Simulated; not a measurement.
Method: DFT PBE, scalar-relativistic, plane waves, PAW. All cells share a 420 eV cutoff and Γ-centred k meshes spaced about 0.3 Å⁻¹ or finer (0.25 for metals, 2π included). No spin polarisation.

Relaxed structures of CsZnSbO₃, with energies over the first row. Coordination counts O atoms around Cs, Sb and Zn (those within 1.25 times the shortest such distance or 1.15 times the sum of covalent radii; a plus sign parts nearer from farther groups).

```tsv
#	form	sites	V (Å³/atom)	coordination	ΔE (meV/atom)
1	R3m	Cs 3a; Zn 3a; Sb 3a; O 9b	22.9	Cs 9, Zn 3, Sb 3	0
2	Pm	Cs 1b; Zn 1a; Sb 1a; O 1b, 1b, 1a	21.8	Cs 4, Zn 3, Sb 3	104
3	P1	Cs 1a; Zn 1a; Sb 1a; O 1a, 1a, 1a	23.6	Cs 2+3, Zn 1+2, Sb 4	111
```

A further structure, relaxed alike:

```cif
data_structure
_symmetry_space_group_name_H-M 'P 1'
_symmetry_Int_Tables_number 1
_cell_length_a 5.2330
_cell_length_b 5.2359
_cell_length_c 7.1963
_cell_angle_alpha 109.788
_cell_angle_beta 98.853
_cell_angle_gamma 108.395
_cell_volume 168.38
loop_
_atom_site_label
_atom_site_type_symbol
_atom_site_fract_x
_atom_site_fract_y
_atom_site_fract_z
_atom_site_occupancy
Cs1 Cs 0.58578 0.85169 0.26501 1
Zn1 Zn 0.40126 0.39563 0.62806 1
Sb1 Sb 0.05135 0.85809 0.74178 1
O1 O 0.72418 0.50447 0.53400 1
O2 O 0.19926 0.98000 0.53403 1
O3 O 0.30485 0.67680 0.81379 1
```

**Question.** Place it among the others.

**Answer.** It is the lowest, 62 meV/atom below row 1, with space group P1 (No. 1) and 28.1 Å³/atom. Counting O atoms around Cs, Sb and Zn, this cell has Cs 5, Zn 3, Sb 3 and row 1 has Cs 9, Zn 3, Sb 3. Around Cs lie 5 O at 3.03–3.22 Å, 1 Zn at 3.65 Å and 1 Sb at 3.87 Å; Zn has 3 O at 1.88–1.91 Å, 3 Sb at 3.27–3.44 Å and 1 Cs at 3.65 Å; around Sb lie 3 O at 1.96–1.98 Å, 3 Zn at 3.27–3.44 Å, 1 Cs at 3.87 Å and 2 O at 3.88–3.89 Å; around O on its first site lie 1 Zn at 1.91 Å, 1 Sb at 1.98 Å, 4 O at 2.91–3.33 Å and 2 Cs at 3.08–3.22 Å; 2 more sites not described.

These runs have no spin–orbit coupling, which can matter for Sb. With atoms moved at random, row 1 and the further cell came back. Row 2 and row 3 had no clear such test and can be saddle points. Some candidate types were left out of the draw beforehand, so a known form may be missing.

Wall time of the runs, where recorded: PBE cell relaxation (4 runs, 6 atoms), 1.7 to 13 min each on 1 to 4 threads; PBE phonon run, 21 min on 3 threads. They ran on Arm Neoverse V2. Launch command of the longest: `dft run input.yaml --threads 3 --pin off --max-ram 7680MiB --backend cpu --events-out ev --progress --plain --runs-dir out`. The times give a sense of scale, and aren't a controlled comparison. The hosts were shared, so the times are rough. The program was a development build.
